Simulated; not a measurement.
Trial structure of Sc2GaN3, not yet relaxed:

```cif
data_structure
_symmetry_space_group_name_H-M 'P6/mmm'
_symmetry_Int_Tables_number 191
_cell_length_a 5.3801
_cell_length_b 5.3801
_cell_length_c 3.3666
_cell_angle_alpha 90.000
_cell_angle_beta 90.000
_cell_angle_gamma 120.000
_cell_volume 84.39
loop_
_atom_site_label
_atom_site_type_symbol
_atom_site_symmetry_multiplicity
_atom_site_Wyckoff_symbol
_atom_site_fract_x
_atom_site_fract_y
_atom_site_fract_z
_atom_site_occupancy
Sc1 Sc 2 c 0.33333 0.66667 0.00000 1
Ga1 Ga 1 a 0.00000 0.00000 0.00000 1
N1 N 3 g 0.50000 0.00000 0.50000 1
```

Level of theory: DFT PBE, scalar-relativistic, plane waves, PAW. Plane waves to 420 eV, a k mesh through Γ of 6×6×6 on the computed 6-atom cell and Gaussian smearing (0.10 eV); no spin polarisation.

Formation energies are uncorrected and refer to the elements' standard structures at the same level (N₂ as a molecule).

Question: Estimate its pressure, forces and energy as it stands.

Answer: The pressure is -9.9 GPa (the mean over three directions, positive in compression), the largest force is 0.00 eV/Å (symmetry fixes the atoms), and the energy is −0.26 eV/atom against the elements. The shortest distance is 2.29 Å.

Question: Is it a good guess?

Answer: A fair one: relaxing gains about 0.19 eV/atom (the start's value is from the coarse mesh, so the gain is rough) in 10 ionic steps and ends at −0.45 eV/atom on the finer mesh. The symmetry stays P6/mmm (No. 191). The volume per atom shrinks by 4.0 %, from 14.1 to 13.5 Å³. The shortest distance goes from 2.29 Å (Sc–N) to 2.20 Å (Sc–N). The ratio c/a of the conventional cell changes by a factor of 0.86. Conventional cell: a = 5.577 Å, c = 3.006 Å. Sc is surrounded by 6 N at 2.20 Å, 2 Sc at 3.01 Å, 3 Ga at 3.22 Å and 3 Sc at 3.22 Å; around Ga lie 2 Ga at 3.01 Å, 12 N at 3.17 Å and 6 Sc at 3.22 Å; N is surrounded by 4 Sc at 2.20 Å, 4 N at 2.79 Å, 2 N at 3.01 Å and 4 Ga at 3.17 Å.

The last run used a 12×12×12 mesh for its 6-atom cell and Gaussian smearing of 0.10 eV. The relaxation can't lower the symmetry of the start, and the grade says only how near the guess is to its own end. Symmetry constrained the relaxation, so the result can be a saddle point. Another cell of Sc2GaN3 relaxed alike, in P-3m1, lies 0.78 eV/atom lower, so this cell isn't the stable form at this level.

Wall-clock times with 6 atoms in the input, where recorded: PBE single point (3 runs), 4.3 to 21 s each; PBE cell relaxation (3 runs), 28 to 85 s each. They ran on one thread of Arm Neoverse V2. Launch command: `dft run input.yaml --threads 1 --pin off --max-ram 2560MiB --backend cpu --events-out ev --progress --plain --runs-dir out`. This isn't a like-for-like benchmark. The hosts were shared, so the times are rough. The program was a development build.
